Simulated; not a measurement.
# What strain does to CuI (wurtzite)

Wurtzite CuI, relaxed with r2SCAN. It is hexagonal, P6_3mc (No. 186); a = 4.246 Å, c = 7.001 Å in the conventional setting, 27.33 Å³ an atom. Cu is surrounded by 4 I at 2.60–2.61 Å; I is surrounded by 4 Cu at 2.60–2.61 Å.

The axes x, y and z are those of this cell:
```
Cu I
1.0
     4.24646    0.00000    0.00000
    -2.12323    3.67754    0.00000
     0.00000    0.00000    7.00056
Cu I
2 2
Direct
  0.33333 0.66667 0.00154
  0.66667 0.33333 0.50154
  0.33333 0.66667 0.37346
  0.66667 0.33333 0.87346
```

Unstrained: PBE gives a direct gap of 1.212 eV at Γ. With r2SCAN the gap is 1.715 eV and direct, at Γ. Meshes: PBE 12×12×4, r2SCAN 12×12×4. Strains are changes of length per length. After each strain the atoms were relaxed again with r2SCAN within the symmetry that the strain leaves, so tilts or polar shifts that break it weren't tested; points keep the names that they have in the unstrained zone. All values are calculated for a non-magnetic cell, which may be hypothetical.

Changes of the least gap in eV (an overlap counts as a negative gap):
```csv
strain,volume change (%),space group,PBE,r2SCAN,"energy rise, r2SCAN (meV/atom)"
"biaxial -5.01 % in x and y, z held",-9.8,P6_3mc,+0.187,+0.202,48.4
```

Biaxial -5.01 % in x and y, z held. r2SCAN: the gap goes from 1.715 to 1.917 eV (+0.202 eV); with r2SCAN the top three valence levels at Γ, grouped 2+1 from the top over 79 meV, become 2+1 over 215 meV. Stress change with r2SCAN, compression positive: xx +6.39, yy +6.39, zz +4.07 GPa.

Spin-orbit coupling is left out, which matters wherever the heavy atoms make up the band edges.

The splittings at Γ are without spin-orbit coupling, which regroups them where it is of like size or larger.

Wall-clock times with 4 atoms in the input: PBE single point (2 runs), 8.2 to 43 s each; r2SCAN single point (2 runs), 22 to 96 s each. They ran on 2 to 4 threads of Arm Neoverse V1 (where recorded). Launch command of the longest: `dft run input.yaml --threads 2 --pin off --max-ram 2211MiB --backend cpu --events-out ev --progress --plain --runs-dir out`. Each time covers all that its run computed. Some hosts were shared with other jobs. The program was a development build.
